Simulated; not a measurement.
Theory: DFT PBE, scalar-relativistic, plane waves, PAW. All cells share a 420 eV cutoff and Γ-centred k meshes spaced at most about 0.3 Å⁻¹ (about 0.25 or finer for metals, 2π included). Spin is collinear in cells that carry moments; the others ran without spin or lost their moments.

All energies are static (0 K, no zero-point motion).

Question: Order these relaxed structures of Be₂SO₃ by energy, lowest first, with the energy over the lowest of them.
A. (no moments) Space group P6/mmm (No. 191), hexagonal, a = 5.147 Å, c = 3.182 Å. Be has 3 O at 1.49 Å, 3 Be at 2.97 Å and 3 S at 2.97 Å; S is surrounded by 6 O at 2.57 Å, 6 Be at 2.97 Å and 2 S at 3.18 Å (long against covalent radii, as for large ions); O has 2 Be at 1.49 Å, 4 O at 2.57 Å and 2 S at 2.57 Å.
B. (no moments) Space group P6/mmm (No. 191), hexagonal, a = 4.834 Å, c = 2.424 Å. Around Be lie 6 O at 1.85 Å; S has 6 O at 2.42 Å and 2 S at 2.42 Å; around O lie 4 Be at 1.85 Å, 6 O at 2.42 Å and 2 S at 2.42 Å.
C. (parallel moments up to 0.4 μB) Space group P4/mmm (No. 123), tetragonal, a = 2.465 Å, c = 8.927 Å. Be has 4 O at 1.74 Å, 4 Be at 2.46 Å and 1 S at 2.54 Å; around S lie 4 S at 2.46 Å and 2 Be at 2.54 Å; O on a site of symmetry 4mm has 4 Be at 1.74 Å and 1 O at 1.85 Å; O on a site of symmetry 4/mmm is surrounded by 2 O at 1.85 Å (long against covalent radii, as for large ions).

Answer: A (0 meV/atom), B (225 meV/atom), C (283 meV/atom). Counting O or S atoms around Be (for each partner element, those within 1.25 times its shortest distance or 1.15 times the sum of covalent radii, where it is the nearest in units of that sum or under 1.3; a plus sign parts groups by distance over the sum of covalent radii): A has Be 3; B has Be 6; C has Be 4+1. All come from invented guesses.

No dispersion correction is applied, so the spacing and binding between layers, chains or molecules are poorly described (P6/mmm at 12.2 Å³/atom), and this can change margins and order among such cells. Another magnetic order may lie lower. Cells relaxed within their symmetry can be saddle points. Some structure types and database cells were kept out of the candidates from the start, so a known form may be missing.
